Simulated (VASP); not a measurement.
# ScAs in VASP: relaxing the cell with several functionals, part 2 of 3

VASP 6.6.1, plane waves, PAW. The steps go on from the part before.

## (3) Relaxing with r2SCAN

This run has another start. The cell comes from an earlier relaxation with PBE in another program.

Input file INCAR:

```
ENCUT = 600.000000
SIGMA = 0.020000
EDIFF = 1.00e-07
EDIFFG = -5.00e-03
ALGO = Normal
METAGGA = R2SCAN
PREC = Accurate
IBRION = 2
ISIF = 3
ISMEAR = -1
NBANDS = 15
NELM = 120
NSW = 40
LASPH = .TRUE.
LCHARG = .FALSE.
LWAVE = .FALSE.
LREAL = .FALSE.
```

Input file KPOINTS:

```
KPOINTS created by Atomic Simulation Environment
0
Gamma
8 8 8
0 0 0
```

Input file POSCAR:

```
Sc As
 1.0000000000000000
    -0.0000000000000000    2.7440057514031420    2.7440057514031420
     2.7440057514031420   -0.0000000000000000    2.7440057514031420
     2.7440057514031420    2.7440057514031420    0.0000000000000000
 Sc  As
   1   1
Cartesian
  0.0000000000000000  0.0000000000000000  0.0000000000000000
  2.7440057514031420  2.7440057514031420  2.7440057514031420
```

OSZICAR:

```text
N       E                     dE             d eps       ncg     rms          rms(c)
DAV:   1     0.105128624546E+03    0.10513E+03   -0.78257E+03   878   0.120E+03
DAV:   2    -0.285358346907E+02   -0.13366E+03   -0.12752E+03   877   0.340E+02
DAV:   3    -0.341030727076E+02   -0.55672E+01   -0.54516E+01  1321   0.724E+01
DAV:   4    -0.342186922385E+02   -0.11562E+00   -0.11558E+00  1019   0.911E+00
DAV:   5    -0.342222028683E+02   -0.35106E-02   -0.35102E-02  1276   0.168E+00    0.942E+00
DAV:   6    -0.292424079217E+02    0.49798E+01   -0.43184E+00  1256   0.328E+01    0.251E+00
DAV:   7    -0.292652734278E+02   -0.22866E-01   -0.44505E-01  1358   0.647E+00    0.174E+00
DAV:   8    -0.292805553101E+02   -0.15282E-01   -0.56895E-02  1304   0.428E+00    0.853E-01
DAV:   9    -0.292780261533E+02    0.25292E-02   -0.21575E-02  1362   0.223E+00    0.288E-01
DAV:  10    -0.292774720739E+02    0.55408E-03   -0.92790E-04  1296   0.329E-01    0.194E-01
DAV:  11    -0.292774325658E+02    0.39508E-04   -0.16178E-03  1317   0.584E-01    0.865E-02
DAV:  12    -0.292772274537E+02    0.20511E-03   -0.40520E-04  1338   0.304E-01    0.232E-02
DAV:  13    -0.292772256717E+02    0.17820E-05   -0.12066E-05   927   0.275E-02    0.723E-03
DAV:  14    -0.292772257766E+02   -0.10488E-06   -0.93082E-07  1352   0.124E-02    0.232E-03
DAV:  15    -0.292772255023E+02    0.27422E-06   -0.72691E-08   596   0.358E-03    0.151E-03
DAV:  16    -0.292772253544E+02    0.14792E-06   -0.39272E-08   526   0.416E-03    0.848E-04
DAV:  17    -0.292772254341E+02   -0.79640E-07   -0.11558E-08   484   0.223E-03
   1 F= -.29277225E+02 E0= -.29276851E+02  d E =-.292772E+02
       N       E                     dE             d eps       ncg     rms          rms(c)
DAV:   1    -0.292802240644E+02   -0.29987E-02   -0.79518E-02   926   0.404E+00    0.406E-01
DAV:   2    -0.292775925223E+02    0.26315E-02   -0.43778E-03  1066   0.124E+00    0.115E-01
DAV:   3    -0.292773202775E+02    0.27224E-03   -0.49303E-04  1296   0.208E-01    0.478E-02
DAV:   4    -0.292772787904E+02    0.41487E-04   -0.12635E-04  1017   0.937E-02    0.222E-02
DAV:   5    -0.292772888577E+02   -0.10067E-04   -0.66915E-06  1373   0.366E-02    0.682E-03
DAV:   6    -0.292772886789E+02    0.17881E-06   -0.14261E-06  1130   0.235E-02    0.292E-03
DAV:   7    -0.292772888697E+02   -0.19081E-06   -0.12919E-07   876   0.755E-03    0.436E-04
DAV:   8    -0.292772887489E+02    0.12080E-06   -0.33509E-08   470   0.196E-03    0.153E-04
DAV:   9    -0.292772886980E+02    0.50886E-07   -0.44181E-09   498   0.106E-03
   2 F= -.29277289E+02 E0= -.29276930E+02  d E =-.632639E-04
       N       E                     dE             d eps       ncg     rms          rms(c)
DAV:   1    -0.292778207195E+02   -0.53197E-03   -0.12835E-02   926   0.162E+00    0.164E-01
DAV:   2    -0.292773988375E+02    0.42188E-03   -0.71843E-04  1074   0.505E-01    0.458E-02
DAV:   3    -0.292773580478E+02    0.40790E-04   -0.77641E-05  1273   0.795E-02    0.194E-02
DAV:   4    -0.292773470336E+02    0.11014E-04   -0.21250E-05  1041   0.393E-02    0.910E-03
DAV:   5    -0.292773435024E+02    0.35312E-05   -0.95843E-07  1336   0.130E-02    0.298E-03
DAV:   6    -0.292773431701E+02    0.33229E-06   -0.14753E-07   850   0.773E-03    0.103E-03
DAV:   7    -0.292773430703E+02    0.99744E-07   -0.19024E-08   477   0.274E-03
   3 F= -.29277343E+02 E0= -.29276978E+02  d E =-.117636E-03
```

OUTCAR, selected sections:

```text
k-points           NKPTS =     29   k-points in BZ     NKDIM =     29   number of bands    NBANDS=     15

   NELECT =      16.0000    total number of electrons

   dimension x,y,z NGX =    32 NGY =   32 NGZ =   32
   dimension x,y,z NGXF=    64 NGYF=   64 NGZF=   64

  energy-cutoff  :      600.00
  volume of cell :       41.19
      direct lattice vectors                 reciprocal lattice vectors
     0.000000000  2.741097099  2.741097099    -0.182408715  0.182408715  0.182408715
     2.741097099  0.000000000  2.741097099     0.182408715 -0.182408715  0.182408715
     2.741097099  2.741097099  0.000000000     0.182408715  0.182408715 -0.182408715

 k-points in reciprocal lattice and weights: KPOINTS created by Atomic Simulation Env
   0.00000000  0.00000000  0.00000000       0.002
   0.12500000  0.00000000  0.00000000       0.016
   0.25000000  0.00000000  0.00000000       0.016
   0.37500000  0.00000000  0.00000000       0.016
   0.50000000  0.00000000  0.00000000       0.008
   0.12500000  0.12500000  0.00000000       0.012
   0.25000000  0.12500000  0.00000000       0.047
   0.37500000  0.12500000  0.00000000       0.047
[... 21 more k-points ...]

 E-fermi :   4.7439

 k-point     1 :       0.0000    0.0000    0.0000
  band No.  band energies     occupation
      1     -46.9423      2.00000
      2     -24.5691      2.00000
      3     -24.5691      2.00000
      4     -24.5691      2.00000
      5      -7.3329      2.00000
      6       5.6391      0.00000
      7       5.6391      0.00000
      8       5.6391      0.00000
      9       6.0339      0.00000
     10       6.0339      0.00000
     11       6.0339      0.00000
     12       6.3221      0.00000
     13       6.3222      0.00000
     14      10.4874      0.00000
     15      14.6164      0.00000

 k-point     2 :       0.1250    0.0000    0.0000
  band No.  band energies     occupation
      1     -46.9412      2.00000
      2     -24.5829      2.00000
      3     -24.5701      2.00000
      4     -24.5701      2.00000
      5      -7.1417      2.00000
      6       4.0859      2.00000
      7       4.5782      1.99949
      8       4.5782      1.99949
      9       6.2484      0.00000
     10       6.2484      0.00000
     11       6.6287      0.00000
     12       7.5459      0.00000
     13       7.5459      0.00000
     14      11.4125      0.00000
     15      14.2752      0.00000

 k-point     3 :       0.2500    0.0000    0.0000
  band No.  band energies     occupation
      1     -46.9387      2.00000
      2     -24.6162      2.00000
      3     -24.5725      2.00000
      4     -24.5725      2.00000
      5      -6.6188      2.00000
      6       2.0876      2.00000
      7       3.5749      2.00000
      8       3.5749      2.00000
      9       6.7103      0.00000
     10       6.7103      0.00000
     11       6.9932      0.00000
     12       9.0975      0.00000
     13       9.0975      0.00000
     14      11.6556      0.00000
     15      14.8604      0.00000

 k-point     4 :       0.3750    0.0000    0.0000
  band No.  band energies     occupation
      1     -46.9361      2.00000
      2     -24.6490      2.00000
      3     -24.5750      2.00000
      4     -24.5750      2.00000
      5      -5.9577      2.00000
      6       0.4685      2.00000
      7       2.9450      2.00000
      8       2.9450      2.00000
      9       7.2812      0.00000
     10       7.2812      0.00000
     11       7.5220      0.00000
     12      10.2882      0.00000
     13      10.4210      0.00000
     14      10.4210      0.00000
     15      13.3762      0.00000

[... the tables of k-points 5 to 29 left out ...]

  Total        0.0014773      0.0014773      0.0014773      0.0000000     -0.0000000      0.0000000
  in kB        0.0574609      0.0574609      0.0574609      0.0000000     -0.0000000      0.0000000
  external PRESSURE =       0.0574609 kB  Pullay stress =       0.0000000 kB

 POSITION                                       TOTAL-FORCE (eV/Angst)
 -----------------------------------------------------------------------------------
      0.00000      0.00000      0.00000         0.000000      0.000000     -0.000000
      2.74110      2.74110      2.74110        -0.000000     -0.000000      0.000000
 -----------------------------------------------------------------------------------
    total drift:                                0.000000     -0.000000     -0.000000

  FREE ENERGIE OF THE ION-ELECTRON SYSTEM (eV)
  ---------------------------------------------------
  free  energy   TOTEN  =       -29.2773430703 eV

  energy  without entropy=      -29.2766136946  energy(sigma->0) =      -29.27697838
```

CONTCAR

```
Sc As
   1.00000000000000
     0.0000000000000000    2.7410970986010801    2.7410970986010801
     2.7410970986010801    0.0000000000000000    2.7410970986010801
     2.7410970986010801    2.7410970986010801    0.0000000000000000
  Sc              As
     1     1
Direct
     0.0000000000000000    0.0000000000000000    0.0000000000000000
     0.5000000000000000    0.5000000000000000    0.5000000000000000

  0.00000000E+00  0.00000000E+00  0.00000000E+00
  0.00000000E+00  0.00000000E+00  0.00000000E+00
```

|  | before | after | change |
| --- | --- | --- | --- |
| a (Å) | 5.488 | 5.482 | -0.11 % |
| volume (Å³/atom) | 20.661 | 20.596 | -0.32 % |
| shortest distance (Å) | 2.744 | 2.741 | -0.11 % |
| space group | Fm-3m | Fm-3m | same |

## (4) PBEsol: cell and atoms

INCAR: that of step 3 with these lines changed.

```diff
@@ -4,4 +4,3 @@
 EDIFFG = -5.00e-03
-ALGO = Normal
-METAGGA = R2SCAN
+GGA = PS
 PREC = Accurate
```

KPOINTS is that of step 3.

POSCAR is that of step 3.

OSZICAR:

```text
N       E                     dE             d eps       ncg     rms          rms(c)
DAV:   1     0.116749040722E+03    0.11675E+03   -0.76076E+03   878   0.116E+03
DAV:   2    -0.111787092695E+02   -0.12793E+03   -0.12206E+03   877   0.327E+02
DAV:   3    -0.163861322591E+02   -0.52074E+01   -0.51024E+01  1276   0.687E+01
DAV:   4    -0.165067191255E+02   -0.12059E+00   -0.12046E+00   989   0.909E+00
DAV:   5    -0.165105724611E+02   -0.38533E-02   -0.38527E-02  1271   0.181E+00    0.829E+00
DAV:   6    -0.145578424702E+02    0.19527E+01   -0.29043E+00  1336   0.245E+01    0.238E+00
DAV:   7    -0.145317620069E+02    0.26080E-01   -0.18490E-01  1316   0.338E+00    0.143E+00
DAV:   8    -0.145243880954E+02    0.73739E-02   -0.47697E-02  1219   0.245E+00    0.487E-01
DAV:   9    -0.145196685350E+02    0.47196E-02   -0.79928E-03  1338   0.147E+00    0.203E-01
DAV:  10    -0.145201007740E+02   -0.43224E-03   -0.98391E-04  1280   0.517E-01    0.147E-01
DAV:  11    -0.145196769107E+02    0.42386E-03   -0.45576E-04  1316   0.367E-01    0.573E-02
DAV:  12    -0.145196570269E+02    0.19884E-04   -0.52311E-05  1332   0.951E-02    0.176E-02
DAV:  13    -0.145196562817E+02    0.74520E-06   -0.19189E-06  1337   0.141E-02    0.582E-03
DAV:  14    -0.145196562137E+02    0.67972E-07   -0.50088E-07  1228   0.117E-02
   1 F= -.14519656E+02 E0= -.14519319E+02  d E =-.145197E+02
       N       E                     dE             d eps       ncg     rms          rms(c)
DAV:   1    -0.149324029307E+02   -0.41275E+00   -0.10258E+01   947   0.454E+01    0.473E+00
DAV:   2    -0.145836566390E+02    0.34875E+00   -0.55675E-01  1080   0.130E+01    0.139E+00
DAV:   3    -0.145358762992E+02    0.47780E-01   -0.80058E-02  1289   0.262E+00    0.532E-01
DAV:   4    -0.145293762616E+02    0.65000E-02   -0.16328E-02  1311   0.120E+00    0.295E-01
DAV:   5    -0.145292858177E+02    0.90444E-04   -0.40392E-04   933   0.200E-01    0.454E-02
DAV:   6    -0.145292853406E+02    0.47710E-06   -0.20722E-05  1225   0.668E-02    0.115E-02
DAV:   7    -0.145292844999E+02    0.84067E-06   -0.20051E-06  1286   0.203E-02    0.451E-03
DAV:   8    -0.145292841589E+02    0.34096E-06   -0.98399E-08   606   0.523E-03    0.273E-04
DAV:   9    -0.145292841764E+02   -0.17462E-07   -0.16974E-08   470   0.201E-03
   2 F= -.14529284E+02 E0= -.14528897E+02  d E =-.962796E-02
       N       E                     dE             d eps       ncg     rms          rms(c)
DAV:   1    -0.145977102298E+02   -0.68426E-01   -0.15620E+00   934   0.177E+01    0.191E+00
DAV:   2    -0.145439597610E+02    0.53750E-01   -0.10117E-01  1121   0.603E+00    0.486E-01
DAV:   3    -0.145373039754E+02    0.66558E-02   -0.93335E-03   912   0.664E-01    0.242E-01
DAV:   4    -0.145358485584E+02    0.14554E-02   -0.57576E-03  1325   0.744E-01    0.128E-01
DAV:   5    -0.145358264617E+02    0.22097E-04   -0.79199E-05  1123   0.803E-02    0.704E-02
DAV:   6    -0.145358168902E+02    0.95715E-05   -0.22578E-05   954   0.444E-02    0.514E-03
DAV:   7    -0.145358167733E+02    0.11688E-06   -0.52058E-07  1175   0.978E-03    0.199E-03
DAV:   8    -0.145358169227E+02   -0.14931E-06   -0.40743E-08   554   0.180E-03    0.432E-04
DAV:   9    -0.145358169273E+02   -0.46143E-08   -0.10794E-08   449   0.215E-03
   3 F= -.14535817E+02 E0= -.14535469E+02  d E =-.161607E-01
```

OUTCAR, selected sections:

```text
k-points           NKPTS =     29   k-points in BZ     NKDIM =     29   number of bands    NBANDS=     15

   NELECT =      16.0000    total number of electrons

   dimension x,y,z NGX =    32 NGY =   32 NGZ =   32
   dimension x,y,z NGXF=    64 NGYF=   64 NGZF=   64

  energy-cutoff  :      600.00
  volume of cell :       39.79
      direct lattice vectors                 reciprocal lattice vectors
    -0.000000000  2.709586369  2.709586369    -0.184530010  0.184530010  0.184530010
     2.709586369  0.000000000  2.709586369     0.184530010 -0.184530010  0.184530010
     2.709586369  2.709586369 -0.000000000     0.184530010  0.184530010 -0.184530010

 k-points in reciprocal lattice and weights: KPOINTS created by Atomic Simulation Env
   0.00000000  0.00000000  0.00000000       0.002
   0.12500000  0.00000000  0.00000000       0.016
   0.25000000  0.00000000  0.00000000       0.016
   0.37500000  0.00000000  0.00000000       0.016
   0.50000000  0.00000000  0.00000000       0.008
   0.12500000  0.12500000  0.00000000       0.012
   0.25000000  0.12500000  0.00000000       0.047
   0.37500000  0.12500000  0.00000000       0.047
[... 21 more k-points ...]

 E-fermi :   4.9677

 k-point     1 :       0.0000    0.0000    0.0000
  band No.  band energies     occupation
      1     -44.2475      2.00000
      2     -22.9472      2.00000
      3     -22.9472      2.00000
      4     -22.9472      2.00000
      5      -6.7584      2.00000
      6       5.9747      0.00000
      7       5.9747      0.00000
      8       5.9747      0.00000
      9       6.0086      0.00000
     10       6.0086      0.00000
     11       6.0086      0.00000
     12       6.4656      0.00000
     13       6.4656      0.00000
     14      10.1560      0.00000
     15      13.9991      0.00000

 k-point     2 :       0.1250    0.0000    0.0000
  band No.  band energies     occupation
      1     -44.2462      2.00000
      2     -22.9635      2.00000
      3     -22.9484      2.00000
      4     -22.9484      2.00000
      5      -6.5636      2.00000
      6       4.3058      2.00000
      7       4.8469      1.99525
      8       4.8469      1.99525
      9       6.2257      0.00000
     10       6.2257      0.00000
     11       6.6438      0.00000
     12       7.7576      0.00000
     13       7.7576      0.00000
     14      11.1437      0.00000
     15      13.9103      0.00000

 k-point     3 :       0.2500    0.0000    0.0000
  band No.  band energies     occupation
      1     -44.2431      2.00000
      2     -23.0025      2.00000
      3     -22.9514      2.00000
      4     -22.9514      2.00000
      5      -6.0295      2.00000
      6       2.3170      2.00000
      7       3.8501      2.00000
      8       3.8501      2.00000
      9       6.6924      0.00000
     10       6.6924      0.00000
     11       6.9458      0.00000
     12       9.3113      0.00000
     13       9.3113      0.00000
     14      11.4801      0.00000
     15      14.5484      0.00000

 k-point     4 :       0.3750    0.0000    0.0000
  band No.  band energies     occupation
      1     -44.2400      2.00000
      2     -23.0410      2.00000
      3     -22.9543      2.00000
      4     -22.9543      2.00000
      5      -5.3474      2.00000
      6       0.7004      2.00000
      7       3.2267      2.00000
      8       3.2267      2.00000
      9       7.2741      0.00000
     10       7.2741      0.00000
     11       7.4639      0.00000
     12      10.1093      0.00000
     13      10.6406      0.00000
     14      10.6406      0.00000
     15      13.2961      0.00000

[... the tables of k-points 5 to 29 left out ...]

  Total       -0.0001790     -0.0001790     -0.0001790      0.0000000      0.0000000     -0.0000000
  in kB       -0.0072088     -0.0072088     -0.0072088      0.0000000      0.0000000     -0.0000000
  external PRESSURE =      -0.0072088 kB  Pullay stress =       0.0000000 kB

 POSITION                                       TOTAL-FORCE (eV/Angst)
 -----------------------------------------------------------------------------------
      0.00000      0.00000      0.00000        -0.000000     -0.000000     -0.000000
      2.70959      2.70959      2.70959         0.000000      0.000000      0.000000
 -----------------------------------------------------------------------------------
    total drift:                                0.000000     -0.000000     -0.000000

  FREE ENERGIE OF THE ION-ELECTRON SYSTEM (eV)
  ---------------------------------------------------
  free  energy   TOTEN  =       -14.5358169273 eV

  energy  without entropy=      -14.5351206587  energy(sigma->0) =      -14.53546879
```

CONTCAR

```
Sc As
   1.00000000000000
    -0.0000000000000000    2.7095863692854145    2.7095863692854145
     2.7095863692854145    0.0000000000000000    2.7095863692854145
     2.7095863692854145    2.7095863692854145   -0.0000000000000000
  Sc              As
     1     1
Direct
     0.0000000000000000    0.0000000000000000    0.0000000000000000
     0.5000000000000000    0.5000000000000000    0.5000000000000000

  0.00000000E+00  0.00000000E+00  0.00000000E+00
  0.00000000E+00  0.00000000E+00  0.00000000E+00
```

|  | before | after | change |
| --- | --- | --- | --- |
| a (Å) | 5.488 | 5.419 | -1.25 % |
| volume (Å³/atom) | 20.661 | 19.893 | -3.72 % |
| shortest distance (Å) | 2.744 | 2.710 | -1.25 % |
| space group | Fm-3m | Fm-3m | same |

[end of part 2 of 3]
